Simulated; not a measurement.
# Ga (Pm-3m): further runs

The runs below take Ga through relaxation of cell and atoms, with PBE.

All numbers are computed with an electronic-structure code; they aren't measurements. Logs are shortened: lines on timing, memory, paths and dates and some standing lists are left out, and cuts for length are marked.

### 1 The crystal as given

It takes space group Pm-3m (No. 221, cubic). The conventional cell has a = 2.716 Å, b = 2.716 Å, c = 2.716 Å, α = 90.00°, β = 90.00°, γ = 90.00°. Around Ga (site symmetry m-3m) lie 6 Ga at 2.72 Å.

The cell was built by a generator and needn't be a form met in nature.

### 2 Relaxation of cell and atoms, PBE, target pressure 10 GPa, at which the enthalpy is minimised

The input, input.yaml:

```yaml
crystal:
  lattice:
    - [2.71648, 0.0, 0.0]
    - [0.0, 2.71648, 0.0]
    - [0.0, 0.0, 2.71648]
  atoms:
    - { symbol: Ga, position: [0.0, 0.0, 0.0] }
hamiltonian:
  xc: pbe
  pseudopotentials: { kind: paw }
kpoints:
  mp_grid: { grid: [10, 10, 10] }
scf:
  occupations: { method: fermi_dirac, width: 0.05 }
output:
  forces: true
  stress: true
  eigenvalues: true
  write_density: true
  write_potential: true
  elf: true
  volumetric_format: npy
relax:
  f_tol: 0.01
  max_steps: 40
  cell: { stress_tol: 0.05, p_target: 10.0 }
```

Potentials or basis: built-in PAW.

Command:

```
$ dft run input.yaml --threads 2 --pin off --max-ram 5632MiB --backend cpu --events-out ev --progress --plain --runs-dir out
```

Output:

```text
Warning: RAYON_NUM_THREADS=2 ignored (pool sized by the plan → 2); use --threads N
Engine: dft, aarch64-unknown-linux-gnu
Pseudopotentials: kind: paw
Pseudopotential: Ga, paw, valence charge 13, recommended cutoff 420 eV (normal), Ga.paw
Functional definition: PBE
  parameter kappa = 0.804
  parameter beta = 0.06672455060314922
  exchange = pbe_x(kappa = kappa, mu = beta*pi^2/3)
  correlation = pbe_c(beta = beta)
Crystal: 1 atoms, lattice volume = 20.046 Å³
Basis set: ecut = 420 eV, 389 PW (Γ), exchange–correlation on 40×40×40 points (8 copies of the dense FFT grid, shifted against one another)
Bands: 11, of which v1, the nominal top of the filled ones, is band 7 counted from 1 (6 counted from 0)
Symmetry: 48 space group operations
Space group: Pm-3m (ITA 221), of the structure as read, at distance tolerance 2.7e-5 Å
k-points: 56 of 1000
Non-local potential: Ga, projectors of the file, l = 0: 2, l = 1: 2, l = 2: 3, l = 3: 1
PAW form: soft (Blöchl's): semilocal exchange-correlation on the pseudo side does not see the compensation charge
PAW one-centre angular grid: Ga, 590 points (default); XC on 64 Gauss nodes
Initial density: superposition of atomic densities (neutral atoms: chi_scale 0, normalization atom), corrected by the library's trained network
Initial wavefunctions: pseudopotential atomic-orbital guess
Functional: x = pbe(κ = 0.804, μ = 0.2195149727645171), c = pbe(β = 0.06672455060314922)
SCF iter   1: F=—  HF=-3782.943573 eV  |F-HF|=—  |Δ(HF+E_count)|=         —  Δρ=7.75e-4  dr2=1.18e-4  ethr=1.77e-3  ⟨swp⟩=5.4  Hψ=3662  notcnv=0
preconditioner: auto → none  [metal: Δε(μ)=0.043 eV  Ē_g=21.558 eV  σ=0.050 eV  W_gap=0.21  n_scr=6 (ndim 8)  ℏωp=29.9 eV  f_vac=0.000  D(μ)=0.72/eV (n_scr^D=6)  sad-step TF]
SCF iter   2: F=—  HF=-3782.943369 eV  |F-HF|=—  |Δ(HF+E_count)|=   2.04e-4  Δρ=4.97e-4  dr2=1.88e-5  ethr=9.06e-7  ⟨swp⟩=2.2  Hψ=1387  notcnv=0
SCF iter   3: F=—  HF=-3782.943373 eV  |F-HF|=—  |Δ(HF+E_count)|=   3.24e-6  Δρ=2.47e-4  dr2=5.22e-6  ethr=1.44e-7  ⟨swp⟩=2.0  Hψ=876  notcnv=0
SCF iter   4: F=—  HF=-3782.943380 eV  |F-HF|=—  |Δ(HF+E_count)|=   7.59e-6  Δρ=3.99e-5  dr2=2.24e-7  ethr=4.01e-8  ⟨swp⟩=2.0  Hψ=958  notcnv=0
iter 5 did not close the SCF: its close was put off for the readings that it lacked (scf_convergence_deferred on its scf_iter line)
SCF iter   5: F=-3782.943380 eV  HF=-3782.943380 eV  |F-HF|=2.80e-9  |Δ(HF+E_count)|=   2.44e-7  Δρ=2.86e-6  dr2=1.97e-9  ethr=1.73e-9  ⟨swp⟩=2.0  Hψ=957  notcnv=0
SCF iter   6: F=-3782.943380 eV  HF=-3782.943380 eV  |F-HF|=2.91e-11  |Δ(HF+E_count)|=  4.96e-10  Δρ=4.37e-7  dr2=2.43e-11  ethr=1.52e-11  ⟨swp⟩=4.6  Hψ=3051  notcnv=0
SCF 1 converged in 6 iterations: F = -3782.943380 eV  dr2 = 2.43e-11
relax step   1: F+E_penalty+E_count = -3782.94338047 eV  Δ(F+E_penalty+E_count) = +0.000e0 eV  max|allowed force component| = 0.000e0 eV/Å  Δτ_max = 0.0000 Å  P = +0.210 GPa  Ω = 20.046 Å³  (6 SCF iters, dr2 threshold 1.00e-7 eV, accepted)
Crystal: 1 atoms, lattice volume = 17.255 Å³
Basis set: ecut = 420 eV, 341 PW (Γ), exchange–correlation on 40×40×40 points (8 copies of the dense FFT grid, shifted against one another)
Initial density: handed on by an earlier stage of this run
Initial wavefunctions: those handed on with the density
iter 1 solved again at ethr=3.00e-5 eV; its pass at ethr=3.10e-3 eV (dr2=3.90e-3 eV) is discarded
SCF iter   1: F=—  HF=-3782.869729 eV  |F-HF|=—  |Δ(HF+E_count)|=         —  Δρ=5.22e-3  dr2=3.95e-3  ethr=3.00e-5  ⟨swp⟩=1.2  Hψ=5195  notcnv=0
preconditioner: auto → none  [insulator: Δε(μ)=0.138 eV  Ē_g=22.582 eV  σ=0.050 eV  W_gap=0.60  n_scr=6 (ndim 8)  ℏωp=32.2 eV  f_vac=0.000  D(μ)=0.43/eV (n_scr^D=0)  ε∞_Penn≈3.0]
SCF iter   2: F=—  HF=-3782.868602 eV  |F-HF|=—  |Δ(HF+E_count)|=   1.13e-3  Δρ=2.08e-3  dr2=2.92e-4  ethr=3.00e-5  ⟨swp⟩=2.0  Hψ=1200  notcnv=0
SCF iter   3: F=—  HF=-3782.868515 eV  |F-HF|=—  |Δ(HF+E_count)|=   8.70e-5  Δρ=9.59e-4  dr2=1.04e-4  ethr=2.25e-6  ⟨swp⟩=2.0  Hψ=1046  notcnv=0
SCF iter   4: F=—  HF=-3782.868526 eV  |F-HF|=—  |Δ(HF+E_count)|=   1.16e-5  Δρ=1.95e-4  dr2=2.80e-6  ethr=7.98e-7  ⟨swp⟩=2.9  Hψ=951  notcnv=0  defer=3
SCF iter   5: F=—  HF=-3782.868525 eV  |F-HF|=—  |Δ(HF+E_count)|=   1.23e-6  Δρ=4.50e-6  dr2=1.55e-9  ethr=7.69e-10  ⟨swp⟩=6.3  Hψ=3792  notcnv=0
SCF iter   6: F=-3782.868525 eV  HF=-3782.868525 eV  |F-HF|=3.00e-11  |Δ(HF+E_count)|=  1.14e-10  Δρ=5.67e-7  dr2=2.39e-11  ethr=1.19e-11  ⟨swp⟩=4.0  Hψ=2813  notcnv=0
SCF 2 converged in 6 iterations: F = -3782.868525 eV  dr2 = 2.39e-11
relax step   2: F+E_penalty+E_count = -3782.86852501 eV  Δ(F+E_penalty+E_count) = +7.486e-2 eV  max|allowed force component| = 0.000e0 eV/Å  Δτ_max = 0.0000 Å  P = +10.400 GPa  Ω = 17.255 Å³  energy of the carried Pulay correction = +7.622e-4 eV  (6 SCF iters, dr2 threshold 1.00e-7 eV, accepted)
Crystal: 1 atoms, lattice volume = 17.349 Å³
iter 1 solved again at ethr=5.95e-8 eV; its pass at ethr=3.10e-3 eV (dr2=7.74e-6 eV) is discarded
SCF iter   1: F=—  HF=-3782.874493 eV  |F-HF|=—  |Δ(HF+E_count)|=         —  Δρ=2.27e-4  dr2=6.65e-6  ethr=5.95e-8  ⟨swp⟩=2.2  Hψ=4774  notcnv=0
preconditioner: auto → none  [insulator: Δε(μ)=0.137 eV  Ē_g=22.652 eV  σ=0.050 eV  W_gap=0.59  n_scr=6 (ndim 8)  ℏωp=32.1 eV  f_vac=0.000  D(μ)=0.43/eV (n_scr^D=0)  ε∞_Penn≈3.0]
SCF iter   2: F=—  HF=-3782.874492 eV  |F-HF|=—  |Δ(HF+E_count)|=   1.53e-6  Δρ=6.57e-5  dr2=3.97e-7  ethr=5.11e-8  ⟨swp⟩=2.1  Hψ=935  notcnv=0
SCF iter   3: F=—  HF=-3782.874492 eV  |F-HF|=—  |Δ(HF+E_count)|=   1.39e-7  Δρ=3.65e-5  dr2=1.63e-7  ethr=7.69e-10  ⟨swp⟩=8.6  Hψ=4179  notcnv=0
SCF iter   4: F=-3782.874492 eV  HF=-3782.874492 eV  |F-HF|=3.53e-9  |Δ(HF+E_count)|=   1.18e-8  Δρ=7.01e-6  dr2=4.30e-9  ethr=7.69e-10  ⟨swp⟩=7.8  Hψ=3809  notcnv=0
SCF 3 converged in 4 iterations: F = -3782.874492 eV  dr2 = 4.30e-9
relax step   3: F+E_penalty+E_count = -3782.87449169 eV  Δ(F+E_penalty+E_count) = -5.967e-3 eV  max|allowed force component| = 0.000e0 eV/Å  Δτ_max = 0.0000 Å  P = +9.863 GPa  Ω = 17.349 Å³  energy of the carried Pulay correction = +7.345e-4 eV  (4 SCF iters, dr2 threshold 1.00e-7 eV, accepted)
Crystal: 1 atoms, lattice volume = 17.325 Å³
iter 1 solved again at ethr=3.81e-9 eV; its pass at ethr=3.10e-3 eV (dr2=4.96e-7 eV) is discarded
SCF iter   1: F=—  HF=-3782.872998 eV  |F-HF|=—  |Δ(HF+E_count)|=         —  Δρ=5.76e-5  dr2=4.26e-7  ethr=3.81e-9  ⟨swp⟩=2.2  Hψ=4795  notcnv=0
preconditioner: auto → none  [insulator: Δε(μ)=0.137 eV  Ē_g=22.658 eV  σ=0.050 eV  W_gap=0.60  n_scr=6 (ndim 8)  ℏωp=32.2 eV  f_vac=0.000  D(μ)=0.43/eV (n_scr^D=0)  ε∞_Penn≈3.0]
SCF iter   2: F=—  HF=-3782.872998 eV  |F-HF|=—  |Δ(HF+E_count)|=   1.71e-7  Δρ=1.38e-5  dr2=1.91e-8  ethr=3.58e-10  ⟨swp⟩=5.5  Hψ=3262  notcnv=0
SCF iter   3: F=-3782.872998 eV  HF=-3782.872998 eV  |F-HF|=3.78e-9  |Δ(HF+E_count)|=   1.53e-8  Δρ=8.78e-6  dr2=9.67e-9  ethr=1.47e-10  ⟨swp⟩=6.9  Hψ=2741  notcnv=0
SCF 4 converged in 3 iterations: F = -3782.872998 eV  dr2 = 9.67e-9
relax step   4: F+E_penalty+E_count = -3782.87299789 eV  Δ(F+E_penalty+E_count) = +1.494e-3 eV  max|allowed force component| = 0.000e0 eV/Å  Δτ_max = 0.0000 Å  P = +9.999 GPa  Ω = 17.325 Å³  energy of the carried Pulay correction = +7.415e-4 eV  (3 SCF iters, dr2 threshold 4.66e-8 eV, accepted)
Basis set: ecut = 420 eV, 341 PW (Γ), exchange–correlation on 36×36×36 points (8 copies of the dense FFT grid, shifted against one another)
Initial wavefunctions: pseudopotential atomic-orbital guess (no wavefunctions were taken with the density)
iter 1 solved again at ethr=8.98e-8 eV; its pass at ethr=3.10e-3 eV (dr2=1.17e-5 eV) is discarded
SCF iter   1: F=—  HF=-3782.872195 eV  |F-HF|=—  |Δ(HF+E_count)|=         —  Δρ=2.03e-4  dr2=2.77e-6  ethr=8.98e-8  ⟨swp⟩=2.4  Hψ=5065  notcnv=0
preconditioner: auto → none  [insulator: Δε(μ)=0.137 eV  Ē_g=22.659 eV  σ=0.050 eV  W_gap=0.60  n_scr=6 (ndim 8)  ℏωp=32.2 eV  f_vac=0.000  D(μ)=0.43/eV (n_scr^D=0)  ε∞_Penn≈3.0]
SCF iter   2: F=—  HF=-3782.872181 eV  |F-HF|=—  |Δ(HF+E_count)|=   1.40e-5  Δρ=1.89e-4  dr2=2.74e-6  ethr=2.13e-8  ⟨swp⟩=2.0  Hψ=903  notcnv=0
SCF iter   3: F=—  HF=-3782.872179 eV  |F-HF|=—  |Δ(HF+E_count)|=   2.27e-6  Δρ=3.28e-5  dr2=1.35e-7  ethr=2.11e-8  ⟨swp⟩=2.0  Hψ=959  notcnv=0
SCF iter   4: F=—  HF=-3782.872178 eV  |F-HF|=—  |Δ(HF+E_count)|=   8.18e-7  Δρ=6.68e-6  dr2=3.61e-9  ethr=1.04e-9  ⟨swp⟩=2.0  Hψ=982  notcnv=0
SCF iter   5: F=-3782.872178 eV  HF=-3782.872178 eV  |F-HF|=2.73e-12  |Δ(HF+E_count)|=   2.41e-9  Δρ=2.21e-7  dr2=3.00e-12  ethr=1.00e-12  ⟨swp⟩=3.9  Hψ=2618  notcnv=0
SCF 5 converged in 5 iterations: F = -3782.872178 eV  dr2 = 3.00e-12
relax step   5: F+E_penalty+E_count = -3782.87217815 eV  Δ(F+E_penalty+E_count) = +8.197e-4 eV  max|allowed force component| = 0.000e0 eV/Å  Δτ_max = 0.0000 Å  P = +10.003 GPa  Ω = 17.325 Å³  stress off target by 3.35e-3 GPa  SCF on the basis re-selected at this cell (its energy is not comparable with the rows above)  (5 SCF iters)
basis re-selected at this cell: Δ(F+E_penalty+E_count) = +8.197e-4 eV, ΔP = +0.004 GPa vs the last step (what re-selecting the basis moved, of the pressure what is left beyond the Pulay correction that the steps carried, after the strain that the cell walked since its last selection, with what the two solves' SCF thresholds leave and, on support functions, any second-order correction that the steps lacked; it is no measure of the basis error at this ecutwfc). The dense FFT grid was sized anew with the basis: this SCF ran on 18×18×18 points, the steps before it on 20×20×20, so part of this shift can come from that change (see relax.cell in the input reference). This SCF's stress stands 3.35e-3 GPa from its target on what of the cell is left free (relax.cell.stress_tol is 5.00e-2 GPa) and its largest allowed force component is 0.00e0 eV/Å (relax.f_tol is 1.00e-2 eV/Å): within both
SCF converged after 5 iterations
Free energy (F): -3782.872178 eV
Harris-Foulkes:  -3782.872178 eV  (|F-HF|=2.73e-12)
Internal energy: -3782.868515 eV  (E = F + TS)
E sigma→0 (E₀):  -3782.870347 eV
Entropy (-TS):   -0.003663 eV (-3.663 meV/atom)
Fermi energy:    10.606563 eV
--- Per-component energies (eV) ---
  E_band       = -24.400635
  E_kinetic    = 116.342712
  E_local      = -1764.630304  (includes V_loc(G=0)·N_el)
  E_nonlocal   = 421.859779
  E_hartree    = 833.072103
  E_xc         = -70.234452
  E_vxc        = -59.339914  (∫ρ·V_xc dr)
  E_paw        = -1985.077545  (= ΣΔE_a)
  E_vpaw       = -404.777022  (= ΣTr[D̂ρ^β])
  E_aug_tail   = -0.000113  (compensation charges beyond the density's cutoff)
  E_ewald      = -1334.200695
  E_smearing   = -0.003663  (= −TS)
  E_closure    = -0.000000  (closes the sum)
  Σ components = -3782.872178   (vs F -3782.872178, Δ=0.00e0)
--- Forces (eV/Å), atoms counted from 1 ---
  atom   1  Ga     0.00000000     0.00000000    -0.00000000
  max |Σ_I F_I| component: 4.11e-33 eV/Å
--- Stress (GPa, compression-positive) ---
       10.003354       0.000000      -0.000000
        0.000000      10.003354       0.000000
       -0.000000       0.000000      10.003354
  P = ⅓ Tr σ = 10.0034 GPa (100.034 kbar)
--- Band table (eV; the first three rows and the last of 56) ---
  k-point 0: bands = ["-4.7052", "-4.7052", "-3.9813", "-3.9813", "-3.9813", "-0.9948", "20.6010", "20.6010", "20.6010", "23.3723", "23.3723"]
  k-point 1: bands = ["-4.6995", "-4.6607", "-4.0009", "-4.0009", "-3.9797", "-0.7678", "17.7656", "20.8437", "20.8437", "23.5547", "25.1974"]
  k-point 2: bands = ["-4.6845", "-4.5497", "-4.0516", "-4.0516", "-3.9754", "-0.0769", "14.0890", "21.5528", "21.5528", "24.1048", "26.1350"]
  k-point 55: bands = ["-4.4721", "-4.4721", "-4.4721", "-3.7850", "-3.7850", "13.5746", "13.5746", "13.5746", "16.2956", "19.2415", "19.2415"]
--- Relaxed structure (4 steps of the walk, 4 accepted, 1 SCFs on fresh bases) ---
  F+E_penalty+E_count = -3782.87217815 eV   max|allowed force component| = 0.000e0 eV/Å   (the final SCF, on the basis selected at the relaxed cell)
  cell:  # Å, volume = 17.3251 Å³
    - [2.587570662609948, 1.6691392851356043e-33, -2.5679065925163148e-34]
    - [1.6691392851356043e-33, 2.587570662609948, 0.0]
    - [-2.5679065925163148e-34, 0.0, 2.587570662609948]
  atoms:
    - { symbol: Ga, position: [0.0, 0.0, 0.0] }
```

Run time: 2.3 s. Hardware: 2 threads of Arm Neoverse V2, shared host; peak memory 0.27 GiB.

Results:

```
Free energy                                            : -3782.8722 eV
Relaxed volume                                         : 17.33 Å³/atom
Relaxed cell                                           : a = 2.588 Å, b = 2.588 Å, c = 2.588 Å, α = 90.00°, β = 90.00°, γ = 90.00°
Space group after relaxing (to 0.05 Å)                 : Pm-3m (No. 221)
Energy change on relaxing (the enthalpy is what falls) : +71.2 meV/atom
Ionic steps                                            : 5
Pressure after relaxing                                : 10.0 GPa
Band gap on the k mesh                                 : none (metal or under the smearing width)
```

Step by step:
```csv
step,energy change (eV),largest force (eV/Å),volume (Å³)
1,0.0000,0.0000,20.05
2,0.0749,0.0000,17.25
3,0.0689,0.0000,17.35
4,0.0704,0.0000,17.33
5,0.0712,0.0000,17.33
```

Final structure:
```
Ga
1.0
     2.58757    0.00000    0.00000
     0.00000    2.58757    0.00000
     0.00000    0.00000    2.58757
Ga
1
Direct
  0.00000 0.00000 0.00000
```

Caveat: the plane-wave basis is chosen anew once the cell has moved, so the energies of steps on either side of that aren't comparable.

### 3 Relaxation of cell and atoms, PBE, target pressure 20 GPa, at which the enthalpy is minimised

Edit input.yaml of step 2 so:

```diff
@@ -18,6 +18,2 @@
   eigenvalues: true
-  write_density: true
-  write_potential: true
-  elf: true
-  volumetric_format: npy
 relax:
@@ -25,2 +21,2 @@
   max_steps: 40
-  cell: { stress_tol: 0.05, p_target: 10.0 }
+  cell: { stress_tol: 0.05, p_target: 20.0 }
```

Potentials or basis: built-in PAW.

Command:

```
$ dft run input.yaml --threads 2 --pin off --max-ram 5632MiB --backend cpu --events-out ev --progress --plain --runs-dir out
```

It took 2.6 s on 2 threads of Arm Neoverse V2, shared host; peak memory 0.27 GiB.

It converged, with:

```
Free energy                                            : -3782.7352 eV
Relaxed volume                                         : 15.83 Å³/atom
Relaxed cell                                           : a = 2.511 Å, b = 2.511 Å, c = 2.511 Å, α = 90.00°, β = 90.00°, γ = 90.00°
Space group after relaxing (to 0.05 Å)                 : Pm-3m (No. 221)
Energy change on relaxing (the enthalpy is what falls) : +208.2 meV/atom
Ionic steps                                            : 6
Pressure after relaxing                                : 20.0 GPa
Band gap on the k mesh                                 : none (metal or under the smearing width)
```

The path:
```tsv
step	energy change (eV)	largest force (eV/Å)	volume (Å³)
1	0.0000	0.0000	20.05
2	0.0749	0.0000	17.25
3	0.2870	0.0000	15.26
4	0.1953	0.0000	15.92
5	0.2069	0.0000	15.83
6	0.2082	0.0000	15.83
```

Final structure:
```
Ga
1.0
     2.51084    0.00000    0.00000
     0.00000    2.51084    0.00000
     0.00000    0.00000    2.51084
Ga
1
Direct
  0.00000 0.00000 0.00000
```

Levels at points of the mesh, in eV from the Fermi level:
```csv
k point,band 2,band 3,band 4,band 5,band 6,band 7,band 8,band 9,band 10,band 11
"(0.00, 0.00, 0.00)",-15.51,-14.62,-14.62,-14.62,-12.31,10.69,10.69,10.69,13.43,13.43
"(0.00, 0.00, -0.50)",-15.03,-14.87,-14.87,-14.60,-6.54,-5.30,15.26,15.26,17.85,18.73
"(0.00, -0.50, -0.50)",-15.20,-14.83,-14.83,-14.40,-1.00,-1.00,-0.55,4.24,20.26,23.14
"(-0.50, -0.50, -0.50)",-15.24,-15.24,-14.39,-14.39,3.21,3.21,3.21,7.05,8.95,8.95
```

Caveat: the volume moved by over 15 %; the plane-wave basis is chosen anew once the cell has moved, so the energies of steps on either side of that aren't comparable.
